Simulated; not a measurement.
How an unstable WAu structure lowers its energy

All numbers below come from an electronic-structure code, DFT PBE, scalar-relativistic, plane waves, PAW. Settings: cutoff 420 eV, Γ-centred meshes no coarser than 0.19 Å⁻¹ for metals and 0.3 Å⁻¹ for insulators (2π included), Gaussian smearing.

The start was the caesium chloride type (Pm-3m, No. 221), relaxed within its symmetry. A cell of 8 atoms (4 times the primitive one) was then disturbed at random, relaxed without symmetry and relaxed once more on a fine mesh. For metals, differences of a few meV/atom aren't resolved. Spin–orbit coupling is left out.

Before:

```
W Au
1.0
     3.23184    0.00000    0.00000
     0.00000    3.23184    0.00000
     0.00000    0.00000    3.23184
W Au
1 1
Direct
  0.00000 0.00000 0.00000
  0.50000 0.50000 0.50000
```

After:

```cif
data_structure
_symmetry_space_group_name_H-M 'Pmma'
_symmetry_Int_Tables_number 51
_cell_length_a 4.6230
_cell_length_b 2.8365
_cell_length_c 5.0771
_cell_angle_alpha 90.000
_cell_angle_beta 90.000
_cell_angle_gamma 90.000
_cell_volume 66.58
loop_
_atom_site_label
_atom_site_type_symbol
_atom_site_symmetry_multiplicity
_atom_site_Wyckoff_symbol
_atom_site_fract_x
_atom_site_fract_y
_atom_site_fract_z
_atom_site_occupancy
W1 W 2 e 0.25000 0.00000 0.14552 1
Au1 Au 2 f 0.75000 0.50000 0.34832 1
```

Question: Is this a distortion of the same structure or a reconstruction, and what lowers the energy?

Answer: A distortion: the W–Au network is kept, and Pm-3m (No. 221) becomes Pmma (No. 51). Each W has on average 4 W contacts in place of 6, shorter on average (3.23 → 2.79 Å); Au–Au bonds form, at 2.78 Å where the closest pair was 3.23 Å apart. The result is the AuCd (B19) structure.

Question: What does it gain?

Answer: 404 meV/atom, with the volume going from 16.88 to 16.64 Å³/atom. Against the elements the energy goes from 0.79 to 0.39 eV/atom, so the compound stays hypothetical.

Cost: 4 runs of about 17 core-minutes in all, on Arm Neoverse V2 (shared hosts).